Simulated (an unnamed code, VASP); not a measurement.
# One calculation of CsBr, two programs

```
CELL_PARAMETERS angstrom
0.03901 4.13077 4.13077
4.13077 0.03901 4.13077
4.13077 4.13077 0.03901
ATOMIC_POSITIONS crystal
Cs 0.00104 0.00104 0.00104
Br 0.24896 0.24896 0.24896
```

Change from the starting cell: shear_111 strain +1.4%.

Alike in both runs: task single point; functional r2SCAN; k mesh 6 × 6 × 6; no spin polarisation.

```csv
,VASP,unnamed code
version,VASP 6.6.1,unnamed code
potentials or method,"VASP PAW PBE potentials, release 64 (Cs_sv, Br)","plane waves, PAW"
plane-wave cutoff (eV),520,500
occupations,"gaussian, width 0.01 eV",fixed
valence electrons in the cell,16,16
```

```tsv
	VASP	unnamed code	unnamed code less VASP
gap on the k mesh at the Fermi level (eV)	4.54	4.54	+0.005
pressure (GPa)	-0.1	-0.1	-0.01
```

Caveats: the PAW data sets were made with another functional, which shifts forces and pressure a little (VASP); spin-orbit coupling is left out, which moves the levels of the heavy elements. A k mesh can miss the band edges.
